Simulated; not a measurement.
# ScF3 (ReO3 type): zero-pressure volume and bulk modulus with PBEsol

One table from this session's results is given with a row withheld; the runs are named, their logs left out.

Program: an electronic-structure code. Level of theory: DFT PBEsol, scalar-relativistic, plane waves, PAW. These are calculated values, not measurements.

## The system as given

It takes space group Pm-3m (No. 221, cubic). The conventional cell has a = 4.012 Å, b = 4.012 Å, c = 4.012 Å, α = 90.00°, β = 90.00°, γ = 90.00°. Sc (site symmetry m-3m) has 6 F at 2.01 Å in its first shell of neighbours. F (site symmetry 4/mmm) is surrounded by 2 Sc at 2.01 Å.

Coordinates:

```cif
data_structure
_symmetry_space_group_name_H-M 'Pm-3m'
_symmetry_Int_Tables_number 221
_cell_length_a 4.0125
_cell_length_b 4.0125
_cell_length_c 4.0125
_cell_angle_alpha 90.000
_cell_angle_beta 90.000
_cell_angle_gamma 90.000
_cell_volume 64.60
loop_
_atom_site_label
_atom_site_type_symbol
_atom_site_symmetry_multiplicity
_atom_site_Wyckoff_symbol
_atom_site_fract_x
_atom_site_fract_y
_atom_site_fract_z
_atom_site_occupancy
Sc1 Sc 1 a 0.00000 0.00000 0.00000 1
F1 F 3 d 0.50000 0.00000 0.00000 1
```

An earlier run on this cell at PBE gave 3.66 GPa at 16.150 Å³/atom (6×6×6 mesh), mesh gap 6.35 eV. The cell is compressed at this level.

The first run:

input.yaml reads:

```yaml
crystal:
  lattice:
    - [4.012452858, 0.0, 0.0]
    - [0.0, 4.012452858, 0.0]
    - [0.0, 0.0, 4.012452858]
  atoms:
    - { symbol: Sc, position: [0.0, 0.0, 0.0] }
    - { symbol: F, position: [0.5, 0.0, 0.0] }
    - { symbol: F, position: [0.0, 0.0, 0.5] }
    - { symbol: F, position: [0.0, 0.5, 0.0] }
basis:
  ecutwfc: 420
  ecutrho_ratio: 4
kpoints:
  mp_grid: { grid: [6, 6, 6] }
hamiltonian:
  xc: pbesol
scf:
  occupations: { method: gaussian, width: 0.05 }
output:
  forces: true
  stress: true
  eigenvalues: true
```

On the command line:

```
$ dft run input.yaml --threads 4 --pin off --max-ram 8192MiB --backend cpu --events-out ev --progress --plain --runs-dir out
```

Steps of the session up to this table: At the given cell; Stepping to 16.214 Å³/atom; Stepping to 16.246 Å³/atom; Volume × 0.98 of the new zero; Volume × 1.02 of the new zero; Volume × 0.96 of the new zero; Volume × 1.04 of the new zero.

One table of the session follows, with a row left open; its other results are not shown here.

It belongs to the step «Energy and pressure against volume». 

| volume (Å³/atom) | energy (meV/atom) | pressure (GPa) |
| --- | --- | --- |
| 15.596 | 8.31 | 4.31 |
| 15.921 | 1.91 | 2.04 |
| 16.246 | 0.00 | 0.00 |
| 16.571 | ? | ? |
| 16.896 | 7.20 | -3.47 |

Estimate the missing values for volume (Å³/atom) = 16.571.

Worked estimate for «energy (meV/atom)». A straight line through the neighbours (16.246, 0.00) and (16.896, 7.20) gives 0.00 + (7.20 − 0.00) × (16.571 − 16.246) / (16.896 − 16.246) = 3.60; a parabola fitted to 3 rows on both sides gives 1.76.

As computed: energy (meV/atom): 1.74; pressure (GPa): -1.83. In «energy (meV/atom)» the line misses by +1.86 and the parabola by +0.02.

Wall time of the runs with 4 atoms in the input, where recorded: PBE single point, 0.53 s; PBEsol single point (7 runs), 0.58 to 0.59 s each. They ran on 4 threads of Arm Neoverse V1. The times give a sense of scale, and aren't a controlled comparison. The hosts were shared with other jobs. The program was a development build.
